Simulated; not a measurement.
# GePd (Pm-3m): reference runs

How does GePd come out in PBE? The cell is run as given and disturbed.

Everything below comes from runs of the program. Logs are shortened: lines on timing, memory, paths and dates and some standing lists are left out, and cuts for length are marked.

## (1) The crystal as given

It takes space group Pm-3m (No. 221, cubic). The conventional cell has a = 3.172 Å, b = 3.172 Å, c = 3.172 Å, α = 90.00°, β = 90.00°, γ = 90.00°. Ge (site symmetry m-3m) has 8 Pd at 2.75 Å as nearest neighbours. Around Pd (site symmetry m-3m) lie 8 Ge at 2.75 Å.

The cell was built by a generator and needn't be a form met in nature.

## (2) Single point, PBE

The input, input.yaml:

```yaml
crystal:
  lattice:
    - [3.17167, 0.0, 0.0]
    - [0.0, 3.17167, 0.0]
    - [0.0, 0.0, 3.17167]
  atoms:
    - { symbol: Ge, position: [0.0, 0.0, 0.0] }
    - { symbol: Pd, position: [0.5, 0.5, 0.5] }
hamiltonian:
  xc: pbe
  pseudopotentials: { kind: paw }
kpoints:
  mp_grid: { grid: [8, 8, 8] }
scf:
  occupations: { method: fermi_dirac, width: 0.05 }
output:
  forces: true
  stress: true
  eigenvalues: true
```

Potentials or basis: built-in PAW.

Launch:

```bash
$ dft run input.yaml --threads 2 --pin off --max-ram 5632MiB --backend cpu --events-out ev --progress --plain --runs-dir out
```

Standard output:

```text
Warning: RAYON_NUM_THREADS=2 ignored (pool sized by the plan → 2); use --threads N
Engine: dft, x86_64-unknown-linux-gnu
Pseudopotentials: kind: paw
Pseudopotential: Ge, paw, valence charge 14, recommended cutoff 420 eV (normal), Ge.paw
Pseudopotential: Pd, paw, valence charge 18, recommended cutoff 420 eV (normal), Pd.paw
Functional definition: PBE
  parameter kappa = 0.804
  parameter beta = 0.06672455060314922
  exchange = pbe_x(kappa = kappa, mu = beta*pi^2/3)
  correlation = pbe_c(beta = beta)
Crystal: 2 atoms, lattice volume = 31.905 Å³
Basis set: ecut = 420 eV, 619 PW (Γ), exchange–correlation on 48×48×48 points (8 copies of the dense FFT grid, shifted against one another)
Bands: 20, of which v1, the nominal top of the filled ones, is band 16 counted from 1 (15 counted from 0)
Symmetry: 48 space group operations
Space group: Pm-3m (ITA 221), of the structure as read, at distance tolerance 3.2e-5 Å
k-points: 35 of 512
Non-local potential: Ge, projectors of the file, l = 0: 2, l = 1: 2, l = 2: 3, l = 3: 1
Non-local potential: Pd, projectors of the file, l = 0: 2, l = 1: 2, l = 2: 2, l = 3: 1
PAW form: soft (Blöchl's): semilocal exchange-correlation on the pseudo side does not see the compensation charge
PAW one-centre angular grid: Ge, 590 points (default); XC on 64 Gauss nodes
PAW one-centre angular grid: Pd, 590 points (default); XC on 64 Gauss nodes
Initial density: superposition of atomic densities (neutral atoms: chi_scale 0, normalization atom), corrected by the library's trained network
Initial wavefunctions: pseudopotential atomic-orbital guess
Functional: x = pbe(κ = 0.804, μ = 0.2195149727645171), c = pbe(β = 0.06672455060314922)
SCF iter   1: F=—  HF=-11268.344477 eV  |F-HF|=—  |Δ(HF+E_count)|=         —  Δρ=1.87e-3  dr2=8.00e-4  ethr=1.77e-3  ⟨swp⟩=5.6  Hψ=3158  notcnv=0
preconditioner: auto → none  [metal: Δε(μ)=0.138 eV  Ē_g=17.900 eV  σ=0.050 eV  W_gap=0.46  n_scr=6 (ndim 8)  ℏωp=32.2 eV  f_vac=0.000  D(μ)=0.62/eV (n_scr^D=0)  sad-step TF]
SCF iter   2: F=—  HF=-11268.345078 eV  |F-HF|=—  |Δ(HF+E_count)|=   6.01e-4  Δρ=1.09e-3  dr2=3.28e-4  ethr=2.50e-6  ⟨swp⟩=1.9  Hψ=1159  notcnv=0
SCF iter   3: F=—  HF=-11268.345122 eV  |F-HF|=—  |Δ(HF+E_count)|=   4.36e-5  Δρ=2.19e-4  dr2=1.45e-5  ethr=1.03e-6  ⟨swp⟩=2.4  Hψ=900  notcnv=0
SCF iter   4: F=—  HF=-11268.345088 eV  |F-HF|=—  |Δ(HF+E_count)|=   3.38e-5  Δρ=6.84e-5  dr2=3.33e-7  ethr=4.53e-8  ⟨swp⟩=3.0  Hψ=1261  notcnv=0
iter 5 did not close the SCF: its close was put off for the readings that it lacked (scf_convergence_deferred on its scf_iter line)
SCF iter   5: F=-11268.345089 eV  HF=-11268.345089 eV  |F-HF|=5.28e-8  |Δ(HF+E_count)|=   5.75e-7  Δρ=1.03e-5  dr2=1.52e-8  ethr=1.04e-9  ⟨swp⟩=2.1  Hψ=1051  notcnv=0
SCF iter   6: F=-11268.345089 eV  HF=-11268.345089 eV  |F-HF|=3.07e-9  |Δ(HF+E_count)|=   2.09e-8  Δρ=4.36e-6  dr2=3.19e-9  ethr=4.75e-11  ⟨swp⟩=2.1  Hψ=2473  notcnv=0
SCF 1 converged in 6 iterations: F = -11268.345089 eV  dr2 = 3.19e-9
SCF converged after 6 iterations
Free energy (F): -11268.345089 eV
Harris-Foulkes:  -11268.345089 eV  (|F-HF|=3.07e-9)
Internal energy: -11268.339365 eV  (E = F + TS)
E sigma→0 (E₀):  -11268.342227 eV
Entropy (-TS):   -0.005724 eV (-2.862 meV/atom)
Fermi energy:    16.245835 eV
--- Per-component energies (eV) ---
  E_band       = -255.499029
  E_kinetic    = 625.733942
  E_local      = -3897.253004  (includes V_loc(G=0)·N_el)
  E_nonlocal   = 634.375232
  E_hartree    = 1649.148275
  E_xc         = -244.682731
  E_vxc        = -276.792074  (∫ρ·V_xc dr)
  E_paw        = -5768.958623  (= ΣΔE_a)
  E_vpaw       = -639.864086  (= ΣTr[D̂ρ^β])
  E_aug_tail   = 0.000524  (compensation charges beyond the density's cutoff)
  E_ewald      = -4266.702979
  E_smearing   = -0.005724  (= −TS)
  E_closure    = -0.000000  (closes the sum)
  Σ components = -11268.345089   (vs F -11268.345089, Δ=0.00e0)
--- Forces (eV/Å), atoms counted from 1 ---
  atom   1  Ge    -0.00000000     0.00000000    -0.00000000
  atom   2  Pd     0.00000000     0.00000000     0.00000000
  max |Σ_I F_I| component: 6.08e-29 eV/Å
--- Stress (GPa, compression-positive) ---
        0.319306       0.000000       0.000000
       -0.000000       0.319306       0.000000
        0.000000       0.000000       0.319306
  P = ⅓ Tr σ = 0.3193 GPa (3.193 kbar)
--- Band table (eV; the first three rows and the last of 35) ---
  k-point 0: bands = ["-68.4131", "-34.1446", "-34.1446", "-34.1446", "-8.5390", "-8.5390", "-8.4871", "-8.4871", "-8.4871", "4.2061", "11.9922", "11.9922", "13.8963", "13.8963", "13.8963", "18.5352", "18.5352", "18.5352", "22.5686", "25.6075"]
  k-point 1: bands = ["-68.4127", "-34.1514", "-34.1441", "-34.1441", "-8.5383", "-8.5310", "-8.4892", "-8.4892", "-8.4867", "4.4383", "11.9842", "12.0378", "13.6665", "13.6665", "13.9064", "17.1442", "19.0073", "19.0073", "23.3822", "25.4170"]
  k-point 2: bands = ["-68.4118", "-34.1678", "-34.1428", "-34.1428", "-8.5369", "-8.5117", "-8.4942", "-8.4942", "-8.4857", "5.1116", "11.5864", "12.1511", "13.2119", "13.2119", "13.9309", "15.4966", "20.1806", "20.1806", "23.9963", "24.9508"]
  k-point 34: bands = ["-68.4058", "-34.1817", "-34.1817", "-34.1817", "-8.5193", "-8.5193", "-8.5193", "-8.4524", "-8.4524", "10.5732", "10.5732", "10.5732", "11.1631", "14.6866", "14.6866", "19.3172", "19.3172", "19.3172", "19.4670", "19.4670"]
```

It took 0.9 s on 2 threads of AMD EPYC 7R43 (Zen 3), shared host; peak memory 0.36 GiB.

What came out:

```
Free energy            : -11268.3451 eV
Pressure               : 0.3 GPa
Band gap on the k mesh : none (metal or under the smearing width)
```

Levels at points of the mesh, in eV from the Fermi level:
```csv
k point,band 14,band 15,band 16,band 17,band 18,band 19
"(0.00, 0.00, 0.00)",-2.35,-2.35,2.29,2.29,2.29,6.32
"(0.00, 0.00, -0.50)",-3.54,-2.28,-1.14,6.35,6.35,8.04
"(0.00, -0.50, -0.50)",-2.98,-2.98,-1.60,-0.48,2.29,5.47
"(-0.50, -0.50, -0.50)",-1.56,-1.56,3.07,3.07,3.07,3.22
```

## (3) Single point, PBE (atoms moved at random, drawn with an rms of 0.05 Å)

Changes to input.yaml since step 2:

```diff
@@ -6,4 +6,4 @@
   atoms:
-    - { symbol: Ge, position: [0.0, 0.0, 0.0] }
-    - { symbol: Pd, position: [0.5, 0.5, 0.5] }
+    - { symbol: Ge, position: [-0.010609, 0.027697, 0.002427] }
+    - { symbol: Pd, position: [0.498884, 0.511075, 0.498623] }
 hamiltonian:
```

Potentials or basis: built-in PAW.

Launch:

```bash
$ dft run input.yaml --threads 2 --pin off --max-ram 5632MiB --backend cpu --events-out ev --progress --plain --runs-dir out
```

Run time: 7 s. Hardware: 2 threads of AMD EPYC 7R43 (Zen 3), shared host; peak memory 0.47 GiB.

The run converged. Its results:

- Free energy: -11268.3416 eV
- Pressure: 0.5 GPa
- Largest force: 0.114 eV/Å
- Band gap on the k mesh: none (metal or under the smearing width)

Forces on the atoms (eV/Å):
```
Ge   0.056 -0.097 -0.023
Pd  -0.056  0.097  0.023
```

Stress tensor (GPa, compression positive):
```
 0.47 -0.11 -0.03
-0.11  0.44  0.04
-0.03  0.04  0.48
```

Levels at points of the mesh, in eV from the Fermi level:
| k point | band 12 | band 13 | band 14 | band 15 | band 16 | band 17 | band 18 | band 19 | band 20 |
| --- | --- | --- | --- | --- | --- | --- | --- | --- | --- |
| (0.00, 0.00, 0.00) | -4.26 | -2.36 | -2.36 | -2.35 | 2.29 | 2.30 | 2.31 | 6.32 | 9.34 |
| (0.00, 0.00, -0.50) | -3.93 | -3.55 | -3.54 | -2.28 | -1.14 | 6.29 | 6.34 | 8.09 | 8.56 |
| (0.00, -0.50, 0.00) | -3.93 | -3.54 | -3.54 | -2.29 | -1.14 | 6.32 | 6.34 | 8.06 | 8.54 |
| (0.00, -0.50, -0.50) | -3.59 | -3.54 | -2.98 | -2.98 | -1.61 | -0.48 | 2.29 | 5.48 | 11.81 |
| (-0.50, 0.00, 0.00) | -3.93 | -3.55 | -3.54 | -2.29 | -1.14 | 6.29 | 6.35 | 8.08 | 8.56 |
| (-0.50, 0.00, -0.50) | -3.60 | -3.58 | -2.96 | -2.96 | -1.61 | -0.49 | 2.29 | 5.48 | 11.82 |
| (-0.50, -0.50, 0.00) | -3.58 | -3.53 | -2.99 | -2.98 | -1.61 | -0.48 | 2.29 | 5.48 | 11.81 |
| (-0.50, -0.50, -0.50) | -5.67 | -5.01 | -1.57 | -1.56 | 2.89 | 2.93 | 3.06 | 3.23 | 3.36 |
